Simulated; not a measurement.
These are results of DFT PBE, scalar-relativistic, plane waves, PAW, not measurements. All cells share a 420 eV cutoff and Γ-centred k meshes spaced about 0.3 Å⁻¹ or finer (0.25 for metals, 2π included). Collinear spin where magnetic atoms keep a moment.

Relaxed structures of LaNbF₂, with energies over the first row. Coordination counts F atoms around La and Nb (those within 1.25 times the shortest such distance or 1.15 times the sum of covalent radii; a plus sign parts nearer from farther groups; the shortest distance is added where it exceeds 1.18 times the sum of covalent radii; a slash parts the counts of unlike sites).

```json
{"#": "1", "form": "Amm2", "sites": "La 2a, 2a; Nb 2b, 2a; F 2b, 2a, 4d", "V (Å³/atom)": "24.3", "coordination": "La 3/3+2, Nb 2/6+9 from 3.9 Å", "ΔE (meV/atom)": "0", "moments": "no moments"}
{"#": "2", "form": "R-3m", "sites": "La 3a; Nb 3b; F 6c", "V (Å³/atom)": "20.2", "coordination": "La 6, Nb 2", "ΔE (meV/atom)": "164", "moments": "ferromagnetic moments up to 1.0 μB"}
```

A further structure, relaxed alike (no moments):

```cif
data_structure
_symmetry_space_group_name_H-M 'P4/nmm:1'
_symmetry_Int_Tables_number 129
_cell_length_a 3.6898
_cell_length_b 3.6898
_cell_length_c 10.3872
_cell_angle_alpha 90.000
_cell_angle_beta 90.000
_cell_angle_gamma 90.000
_cell_volume 141.42
loop_
_atom_site_label
_atom_site_type_symbol
_atom_site_symmetry_multiplicity
_atom_site_Wyckoff_symbol
_atom_site_fract_x
_atom_site_fract_y
_atom_site_fract_z
_atom_site_occupancy
La1 La 2 c 0.50000 0.00000 0.83055 1
Nb1 Nb 2 b 0.50000 0.50000 0.50000 1
F1 F 2 a 0.50000 0.50000 0.00000 1
F2 F 2 c 0.50000 0.00000 0.18303 1
```

**Question.** Place it among the others.

**Answer.** It is the lowest, 275 meV/atom below row 1, with space group P4/nmm (No. 129) and 17.7 Å³/atom. Counting F atoms around La and Nb, this cell has La 8, Nb 4 from 3.8 Å and row 1 has La 3/3+2, Nb 2/6+9 from 3.9 Å. Around La lie 8 F at 2.55–2.61 Å, 1 F at 3.66 Å, 4 La at 3.69 Å and 4 Nb at 3.90 Å; around Nb lie 4 Nb at 2.61 Å, 4 Nb at 3.69 Å, 4 F at 3.77 Å and 4 La at 3.90 Å; around F on a site of symmetry -4m2 lie 4 La at 2.55 Å and 8 F at 2.61–2.65 Å; F on a site of symmetry 4mm has 4 La at 2.61 Å and 4 F at 2.65 Å.

A magnetic state wasn't ruled out in cells without spin, among them P4/nmm, Amm2. Another magnetic order may lie lower. With atoms moved at random, the further cell (by 221 meV/atom) fell into a lower structure. Row 1 and row 2 had no clear such test and can be saddle points. Some candidate types were left out of the draw beforehand, so a known form may be missing.

Wall time of the runs, where recorded: PBE cell relaxation (3 runs, 4 to 8 atoms), 1.8 to 4.6 min each on one thread; PBE phonon run, 6.8 min on 3 threads. They ran on Intel Xeon 6975P-C (Granite Rapids). Launch command of the longest: `dft run input.yaml --threads 3 --pin off --max-ram 7680MiB --backend cpu --events-out ev --progress --plain --runs-dir out`. Each time covers all that its run computed. The hosts were shared with other jobs. The program was a development build.
